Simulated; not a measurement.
An input:

```yaml
crystal:
  lattice:
    - [4.3958329721, 0.0, 0.0]
    - [-2.1979164861, 3.8069030247, 0.0]
    - [0.0, 0.0, 2.7548961293]
  atoms:
    - { symbol: Re, position: [1.0, 1.0, 1.0] }
    - { symbol: Re, position: [0.3333333333, 0.6666666667, 0.5] }
    - { symbol: Re, position: [0.6666666667, 0.3333333333, 0.5] }
hamiltonian:
  xc: rpbe
  pseudopotentials:
    kind: paw
    paw:
      Re: "pseudopotentials/Re.paw"
basis:
  ecutwfc: 420
  fft_grid_basis: typed
kpoints:
  mp_grid: { grid: [9, 9, 13], shift: [0, 0, 0] }
magnetization:
  spin_polarized: false
scf:
  occupations: { method: fermi_dirac, width: 0.1 }
  lower_state_search: "off"
output:
  stress: true
```

Terminal output

```
Engine: dft, x86_64-unknown-linux-gnu
Pseudopotentials: kind: paw
Pseudopotential: Re, paw, valence charge 15, recommended cutoff 420 eV (normal) 
Functional definition: RPBE
  parameter kappa = 0.804
  parameter beta = 0.06672455060314922
  exchange = rpbe_x(kappa = kappa, mu = beta*pi^2/3)
  correlation = pbe_c(beta = beta)
Crystal: 3 atoms, lattice volume = 46.102 Å³
Basis set: ecut = 420 eV, 915 PW (Γ)
Bands: 27, of which v1, the nominal top of the filled ones, is band 23 counted from 1 (22 counted from 0)
Symmetry: 24 space group operations
Space group: P6/mmm (ITA 191), of the structure as read, at distance tolerance 3.6e-5 Å
k-points: 84 of 1053
Non-local potential: Re, projectors of the file, l = 0: 3, l = 1: 2, l = 2: 2, l = 3: 1
PAW form: soft (Blöchl's): semilocal exchange-correlation on the pseudo side does not see the compensation charge
PAW frozen core: Re, regenerated for the run's functional, and the local potential with it (the file was generated under x = pbe(κ = 0.804, μ = 0.2195149727645171), c = pbe(β = 0.06672455060314922))
PAW one-centre angular grid: Re, 590 points (default); XC on 64 Gauss nodes
Initial density: superposition of atomic densities (neutral atoms: chi_scale 0, normalization atom), corrected by the library's trained network
Initial wavefunctions: pseudopotential atomic-orbital guess
Functional: x = rpbe, c = pbe(β = 0.06672455060314922)
SCF iter   1: F=—  HF=-32642.545123 eV  |F-HF|=—  |Δ(HF+E_count)|=         —  Δρ=1.06e-2  dr2=6.23e-2  ethr=1.77e-3  ⟨swp⟩=5.0  Hψ=8305  notcnv=0
SCF iter   2: F=—  HF=-32642.546916 eV  |F-HF|=—  |Δ(HF+E_count)|=   1.79e-3  Δρ=6.84e-3  dr2=3.13e-2  ethr=1.38e-4  ⟨swp⟩=1.0  Hψ=2940  notcnv=0
SCF iter   3: F=—  HF=-32642.545802 eV  |F-HF|=—  |Δ(HF+E_count)|=   1.11e-3  Δρ=6.73e-4  dr2=1.06e-4  ethr=6.95e-5  ⟨swp⟩=2.0  Hψ=2628  notcnv=0
SCF iter   4: F=—  HF=-32642.545792 eV  |F-HF|=—  |Δ(HF+E_count)|=   9.78e-6  Δρ=1.94e-4  dr2=1.63e-5  ethr=2.35e-7  ⟨swp⟩=2.7  Hψ=4316  notcnv=0
SCF iter   5: F=—  HF=-32642.545788 eV  |F-HF|=—  |Δ(HF+E_count)|=   3.84e-6  Δρ=2.38e-5  dr2=1.99e-7  ethr=3.63e-8  ⟨swp⟩=3.0  Hψ=4185  notcnv=0
SCF iter   6: F=-32642.545788 eV  HF=-32642.545788 eV  |F-HF|=2.26e-9  |Δ(HF+E_count)|=   3.67e-8  Δρ=4.70e-6  dr2=2.71e-9  ethr=2.22e-10  ⟨swp⟩=4.0  Hψ=7140  notcnv=0
SCF 1 converged in 6 iterations: F = -32642.545788 eV  dr2 = 2.71e-9
SCF converged after 6 iterations
Free energy (F): -32642.545788 eV
Harris-Foulkes:  -32642.545788 eV  (|F-HF|=2.26e-9)
Internal energy: -32642.471279 eV  (E = F + TS)
E sigma→0 (E₀):  -32642.508533 eV
Entropy (-TS):   -0.074509 eV (-24.836 meV/atom)
Fermi energy:    22.942012 eV
--- Per-component energies (eV) ---
  E_band       = -261.333277
  E_kinetic    = 1619.574795
  E_local      = -2403.468699  (includes V_loc(G=0)·N_el)
  E_nonlocal   = 144.582256
  E_hartree    = 857.716394
  E_xc         = -1211.653444
  E_vxc        = -909.299916  (∫ρ·V_xc dr)
  E_paw        = -26014.599279  (= ΣΔE_a)
  E_vpaw       = -428.154470  (= ΣTr[D̂ρ^β])
  E_aug_tail   = -0.000194  (compensation charges beyond the density's cutoff)
  E_ewald      = -5634.568583
  E_core_change = -0.054525  (= ΣΔE_core)
  E_smearing   = -0.074509  (= −TS)
  E_closure    = 0.000000  (closes the sum)
  Σ components = -32642.545788   (vs F -32642.545788, Δ=0.00e0)
--- Stress (GPa, compression-positive) ---
        0.327313       0.000000       0.000000
        0.000000       0.327313       0.000000
        0.000000       0.000000      -0.597982
  P = ⅓ Tr σ = 0.0189 GPa (0.189 kbar)
```

Command:

```sh
dft run input.yaml --threads 2 --pin off --max-ram 5120MiB --backend cpu --events-out ev --progress --plain --runs-dir out
```

On 2 threads of Intel(R) Xeon(R) Platinum 8559C (Emerald Rapids) (shared host) this took about 2.4 s of wall time and 4.4 s of CPU time.
